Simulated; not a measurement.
The computed numbers are results of r²SCAN, scalar-relativistic (no spin polarisation) in a plane-wave PAW code at 500 eV, 6×6×4 k-mesh, Gaussian smearing of 0.05 eV. The datasets are the program's generated set soft_2.

The calculation on XF3, where X is one element, gave:

* Space group: P6_3/mmc (No. 194)
* Conventional cell: a = 4.159 Å, b = 4.159 Å, c = 7.341 Å, α = 90.00°, β = 90.00°, γ = 120.00°
* Volume: 13.75 Å³/atom
* Band gap: 6.76 eV
* Smallest direct gap: 6.84 eV
* Bader charges: X 2.41; F -0.79, -0.81 e
* f electrons (orthogonalised atomic orbitals): X 0.22
* Formation energy from the elements (0 K, uncorrected): -4.49 eV/atom
* Bulk modulus (Birch–Murnaghan): 122 GPa
* Pressure derivative B0′: 4.7
* Shear modulus (Hill): 35 GPa
* Young's modulus: 96 GPa
* Poisson's ratio: 0.37
* Elastically stable: yes

Sites: X on 2c, F on 2b, F on 4f.

Task: Which element is X?
A. Ce
B. Pr
C. Ba
D. La

Result: D. X is La, so the compound is LaF3.

The start was a prototype's sites filled with these elements; the Crystallography Open Database holds the compound in this structure.

Kohn–Sham gaps of semilocal functionals lie under measured ones, often by a third or more. Scalar-relativistic only: spin–orbit splittings of the heavy atoms' levels are missing.

Wall times with 8 atoms in the input, where recorded: r2SCAN fixed-volume relaxation (5 runs), 13 to 17 s each; r2SCAN single point, 28 s; r2SCAN elastic-constant run, 2.5 min. They ran on 4 threads of Intel Xeon Platinum 8375C (Ice Lake). This isn't a like-for-like benchmark. The hosts were shared with other jobs. The program was a development build.
